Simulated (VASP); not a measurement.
Input of a VASP 6.6.1 run:

Contents of INCAR:

```
SYSTEM = RbCl
  PREC = Accurate
  ENCUT = 520
  EDIFF = 1E-6
  ISMEAR = 0
  SIGMA = 0.02
  LREAL = .FALSE.
  LASPH = .TRUE.
  NELM = 60
  ALGO = Fast
  ISIF = 2
  LWAVE = .FALSE.
  LCHARG = .FALSE.
  GGA = PE
  NBANDS = 15
```

The input KPOINTS:

```
Automatic mesh
0
G
  6 6 6
  0 0 0
```

POSCAR

```
RbCl
1.0
    0.0000000000      3.7606000000      3.7606000000
    3.7606000000      0.0000000000      3.7606000000
    3.7606000000      3.7606000000      0.0000000000
Rb Cl
1 1
Direct
    0.0000000000      0.0000000000      0.0000000000
    0.2500000000      0.2500000000      0.2500000000
```

Potentials or basis: VASP PAW PBE potentials, release 64 (Rb_sv, Cl).

The run is started by

```console
$ cat potpaw_PBE.64/Rb_sv/POTCAR potpaw_PBE.64/Cl/POTCAR > POTCAR
$ mpirun -np 1 vasp_std > vasp.out
```

Problem. Predict the pressure.

Solution. -0.3 GPa.

Problem. What does it give for the band gap on the k mesh?

Solution. 4.39 eV, indirect (least direct gap 4.48 eV).

A k mesh can miss the band edges. A hybrid or GW would open this gap; PBE tends to underestimate it.

Timing: the PBE single point behind this (2 atoms in its input) took 20 s of wall time on one MPI rank of Intel Xeon 6975P-C (Granite Rapids). The host was shared with other jobs.
